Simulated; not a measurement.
Theory: DFT PBE, scalar-relativistic, plane waves, PAW. Settings: cutoff 420 eV, Γ-centred meshes spaced at most about 0.3 Å⁻¹ (2π included), Gaussian smearing. No spin polarisation in the final relaxations.

All energies are static (0 K, no zero-point motion). All come from trial cells, and lower structures may exist.

**Question.** Which of these relaxed structures of Ga3BAs4 is the lowest in energy?
1.

```xyz
8
Lattice="3.8700 0.0000 0.0000 0.0000 3.8700 0.0000 0.0000 0.0000 11.2205" Properties=species:S:1:pos:R:3 pbc="T T T"
Ga    0.0000    0.0000    8.5902
Ga    0.0000    0.0000    2.6302
Ga    1.9350    1.9350    5.6102
B     1.9350    1.9350    0.0000
As    1.9350    0.0000    1.1228
As    0.0000    1.9350    4.1177
As    1.9350    0.0000    7.1028
As    0.0000    1.9350   10.0976
```

2.

```xyz
8
Lattice="5.5117 0.0000 0.0000 0.0000 5.5117 0.0000 0.0000 0.0000 5.5117" Properties=species:S:1:pos:R:3 pbc="T T T"
Ga    0.0000    0.0000    2.7559
Ga    0.0000    2.7559    0.0000
Ga    2.7559    0.0000    0.0000
B     2.7559    2.7559    2.7559
As    4.0107    4.0107    4.0107
As    4.0107    1.5010    1.5010
As    1.5010    4.0107    1.5010
As    1.5010    1.5010    4.0107
```

**Answer.** 2. It has Ga and B ordered on zinc blende sites, space group P-43m (No. 215); the next, 1, with Ga and B ordered on zinc blende sites, space group P-4m2 (No. 115), lies 23 meV/atom higher. Counting As atoms around B and Ga (those within 1.25 times the shortest such distance or 1.15 times the sum of covalent radii), the lowest and the next both have Ga 4, B 4.

Cells relaxed within their symmetry can be saddle points. Some candidate types were left out of the draw beforehand, so a known form may be missing.

Of two of the runs behind this (PBE cell relaxation; inputs of 8 atoms), the shorter took 54 s of wall time and the longer 2.6 min, on one thread of Intel Xeon 6975P-C (Granite Rapids). Launch command: `dft run input.yaml --threads 1 --pin off --max-ram 2560MiB --backend cpu --events-out ev --progress --plain --runs-dir out`. The hosts were shared, and the program was a development build.
